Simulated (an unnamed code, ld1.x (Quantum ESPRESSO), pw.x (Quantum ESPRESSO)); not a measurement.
## pw.x on bcc Tc: one setting changed

Potential: ultrasoft, ld1.x (Quantum ESPRESSO) 7.5, PBE; core [Ar] 3d10, reference 4s2 4p6 4d5 5s2 5p0; waves: 4s (bound): rcut 1.35, rcutus 1.45 bohr; 5s (bound): rcut 1.35, rcutus 1.45 bohr; 4p (bound): rcut 2.30, rcutus 2.55 bohr; 5p (bound, empty): rcut 2.30, rcutus 2.55 bohr; 4d (bound): rcut 1.80, rcutus 2.30 bohr; 4d channel at -0.05 Ry: rcut 1.80, rcutus 2.30 bohr; local part: all-electron potential smoothed inside 1.65 bohr (lloc = -1); core correction: a·sin(br)/r model core inside 0.85 bohr; augmentation: PSQ, inside the norm-conserving radii.

The reference run (k-mesh 15³, cutoffs 50/400 Ry, Fermi–Dirac 0.01 Ry, mixing_beta 0.4, conv_thr 1e-9, no spin) gives 1.41 GPa at 14.631 Å³/atom, where all-electron LAPW gives 0.42 GPa. This run, with its own iteration cap, changes smearing to fermi, a wrong or extreme entry chosen on purpose.

```
&control
  calculation='scf', prefix='x', pseudo_dir='./', outdir='./tmp', tstress=.true., disk_io='none'
/
&system
  ibrav=0, nat=1, ntyp=1, ecutwfc=50, ecutrho=400, nbnd=15,
  occupations='smearing', smearing='fermi', degauss=0.01
/
&electrons
  conv_thr=1e-09, mixing_beta=0.4, electron_maxstep=70
/
ATOMIC_SPECIES
Tc 1.0 Tc.UPF
CELL_PARAMETERS angstrom
  -1.54077068 1.54077068 1.54077068
  1.54077068 -1.54077068 1.54077068
  1.54077068 1.54077068 -1.54077068
ATOMIC_POSITIONS crystal
Tc 0.0000 0.0000 0.0000
K_POINTS automatic
15 15 15 0 0 0
```

```bash
pw.x < Tc.scf.in > Tc.scf.out
```

Question: How does the run end?

Answer: It stops with "set_occupations: smearing fermi unknown".

```
Error in routine  set_occupations (1):
      smearing fermi unknown
```

Run time: one of the runs behind this took 2.7 s on one thread of Arm Neoverse V1. The host was shared, so the time is rough.
